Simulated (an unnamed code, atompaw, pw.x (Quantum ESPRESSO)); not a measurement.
## From atom to crystal: PAW (atompaw) potential for Si (Z = 14)

atompaw 4.2.0.5 input, output lines left out:

```
Si 14
GGA-PBESOL scalarrelativistic loggrid 1500 logderivrange -3 5 201
3 3 0 0 0 0
3 0 1.75
3 1 2.25
0 0 0
c
c
v
c
v
2
2.65 2.10 2.50 1.95
y
0.65
n
y
3.55
n
y
0.15
y
1.65
n
custom rrkj gramschmidtortho besselshape
bessel
2.05
2.05
2.65
2.65
2.55
2.55
```

Crystal test: fcc Si in pw.x 7.5, no spin, 15³ k-points, Fermi–Dirac smearing 0.01 Ry, cutoffs 40/400 Ry. The reference is all-electron LAPW (unnamed code) with the same functional, mesh and smearing; V0 and B0 come from Birch–Murnaghan fits to the pressures at five volumes. Errors are pseudo minus all-electron; Δ is the rms difference of the E(V) curves that follow from these fits, minima aligned, over ±6 % about the mean V0. Mesh and smearing are coarse, so the numbers serve the comparison and aren't converged zero-temperature values; the lattice is a test structure that the element need not adopt.

All-electron: a0 = 3.832 Å (V0 = 14.07 Å³/atom), B0 = 91.1 GPa.

**Question.** How far does the potential miss the all-electron equation of state?

**Answer.** mean pressure error (GPa): +2.03; a0 (Å): 3.859; a0 error (%): +0.71; B0 error (%): -1.6; Δ (meV/atom): 6.0. This is a poor potential for the solid.

```tsv
V (Å³/atom)	P all-electron (GPa)	P pseudo (GPa)
13.301	5.73	8.11
13.651	2.91	5.12
14.001	0.43	2.44
14.351	-1.75	0.10
14.701	-3.67	-1.95
```

**Question.** At the middle volume, how do free energy and pressure move when the wave cutoff is lowered (ecutrho held at 400 Ry)?

**Answer.**

```json
{"cutoff (Ry)": "18", "shift of F (meV/atom)": "+4.8", "shift of P (GPa)": "+0.00"}
{"cutoff (Ry)": "24", "shift of F (meV/atom)": "+1.1", "shift of P (GPa)": "-0.02"}
{"cutoff (Ry)": "32", "shift of F (meV/atom)": "+0.3", "shift of P (GPa)": "+0.02"}
```

The run at the middle volume (120 k-points, 7 iterations) took about 14 s on one core of a shared host (AMD EPYC 7R43 64-Core Processor, 256 threads, 1004 GiB, load 173).
